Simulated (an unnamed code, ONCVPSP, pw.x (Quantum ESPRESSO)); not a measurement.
## Hf (Z = 72): does the ONCV potential hold in the solid?

ONCVPSP 4.0.1.1 (patched build) input, shortened (lines: element, Z, core and valence counts, functional; n l f; lmax; l rc ep ncon nbas qcut; lloc lpopt rc5 dvloc0; l nproj debl; icmod fcfact rcfact), PBE, scalar-relativistic:

```
  Hf 72.00   10    4        4      upf
    1    0    2.00
    2    0    2.00
    2    1    6.00
    3    0    2.00
    3    1    6.00
    3    2   10.00
    4    0    2.00
    4    1    6.00
    4    2   10.00
    4    3   14.00
    5    0    2.00
    5    1    6.00
    5    2    2.00
    6    0    2.00
    3
    0    1.85    0.00    5    9    7.60
    1    2.20    0.00    3    6    7.20
    2    2.15    0.00    3    6    5.20
    3    2.15    0.35    3    7    5.80
    4    5    1.20    4.00
    0    3    0.80
    1    2    2.00
    2    2    1.50
    3    2    3.90
    0    0.00    0.00
```

Crystal test: bcc Hf in pw.x 7.5, no spin, 13³ k-points, Fermi–Dirac smearing 0.01 Ry, cutoffs 60/240 Ry. The reference is all-electron LAPW (unnamed code) with the same functional, mesh and smearing; V0 and B0 come from Birch–Murnaghan fits to the pressures at five volumes. Errors are pseudo minus all-electron; Δ is the rms difference of the E(V) curves that follow from these fits, minima aligned, over ±6 % about the mean V0. Mesh and smearing are coarse, so the numbers serve the comparison and aren't converged zero-temperature values; the lattice is a test structure that the element need not adopt.

All-electron: a0 = 3.553 Å (V0 = 22.42 Å³/atom), B0 = 98.4 GPa.

How far does the potential miss the all-electron equation of state?

mean pressure error (GPa): +0.02; a0 (Å): 3.553; a0 error (%): +0.00; B0 error (%): +1.1; Δ (meV/atom): 0.1. Atomic configuration tests: 1 of 4 tests not solved or not reliable.

```json
{"V (Å³/atom)": "21.255", "P all-electron (GPa)": "5.72", "P pseudo (GPa)": "5.80"}
{"V (Å³/atom)": "21.815", "P all-electron (GPa)": "2.83", "P pseudo (GPa)": "2.87"}
{"V (Å³/atom)": "22.374", "P all-electron (GPa)": "0.21", "P pseudo (GPa)": "0.23"}
{"V (Å³/atom)": "22.933", "P all-electron (GPa)": "-2.14", "P pseudo (GPa)": "-2.15"}
{"V (Å³/atom)": "23.493", "P all-electron (GPa)": "-4.26", "P pseudo (GPa)": "-4.30"}
```

At the middle volume, how do free energy and pressure move when the wave cutoff is lowered (ecutrho kept at four times it)?

```tsv
cutoff (Ry)	shift of F (meV/atom)	shift of P (GPa)
27	+2058.6	-51.36
36	+289.6	-12.02
48	+9.3	-0.70
```

The run at the middle volume (84 k-points, 6 iterations) took about 28 s on one core of a shared host (Neoverse-N1, 64 threads, 124 GiB, load 49).
